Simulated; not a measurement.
**As started on an O site in rocksalt BaO, 64 atoms, charge −1**

All numbers come from an electronic-structure code (PAW, plane waves, no spin–orbit coupling) at the single k point (¼, ¼, ¼) without its symmetry partners. The atoms were relaxed with PBEsol in a fixed cell; other functionals are single points on those atoms unless said otherwise. The valence top and gap of the host come from its small cell on a dense mesh, with the band extrema sought between the mesh points, lined up by the mean potential, PBEsol gap 1.84 eV, HSE06 (atoms relaxed with HSE06) gap 3.22 eV. The charge correction uses an assumed dielectric constant of 34.

Cell: a = 10.981 Å, b = 10.981 Å, c = 10.981 Å, α = 90.00°, β = 90.00°, γ = 90.00°.

Nearest atoms after relaxation, from the placed atom (for vacancies from the middle of the vacant sites): Ba at 2.91 Å, Ba at 2.91 Å, Ba at 2.91 Å, Ba at 3.06 Å, Ba at 3.06 Å, Ba at 3.06 Å.

Chemical potentials μ are those of reference phases of the elements at zero temperature by the same functional (the usual solids, diamond for C, grey Sn, and the molecules H2, N2, O2, F2, Cl2, Br2 and S8).

```tsv
functional	E(defect) − E(host) − Σ nμ + q·E_VBM (eV)	monopole (eV)	alignment (eV)	formation energy at E_F = VBM (eV)	moment (μB)	wall time, shared host
PBEsol	7.07	0.05	0.03	7.15	0 (no spin)	6.2 s on NVIDIA GB200 (relaxation)
HSE06 (atoms relaxed with HSE06)	8.12	0.05	0.03	8.20	0 (no spin)	37 s on NVIDIA GB200 (relaxation)
```

Task: How does the monopole term follow by hand for this cubic cell?

Result: q²·α·e²/(4πε₀)/(2εL) with the Madelung constant α = 2.837 and e²/4πε₀ = 14.40 eV·Å: 1 × 2.837 × 14.40 / (2 × 34 × 10.981) = 0.05 eV.

HSE06 (atoms relaxed with HSE06) one-electron levels near the gap (the ten most localised at most), from the host's valence top, not corrected for the charge's images:

| level (eV) | spin | filling | atoms sharing it | element of the atom with most weight |
| --- | --- | --- | --- | --- |
| -0.29 | both | 2.00 | 32.1 | spread |
| -0.28 | both | 2.00 | 30.5 | spread |
| -0.28 | both | 2.00 | 30.5 | spread |
| -0.26 | both | 2.00 | 28.9 | spread |
| -0.26 | both | 2.00 | 29.0 | spread |
| -0.25 | both | 2.00 | 28.1 | spread |
| -0.12 | both | 2.00 | 33.5 | spread |
| 1.68 | both | 2.00 | 2.7 | As |
| 1.69 | both | 2.00 | 2.7 | As |
| 1.69 | both | 2.00 | 2.7 | As |

All elements are taken at their own reference at once; growth conditions shift these energies, within the limits that competing phases set.

One k point and a cell of this size can leave errors of several tenths of an eV in such numbers.
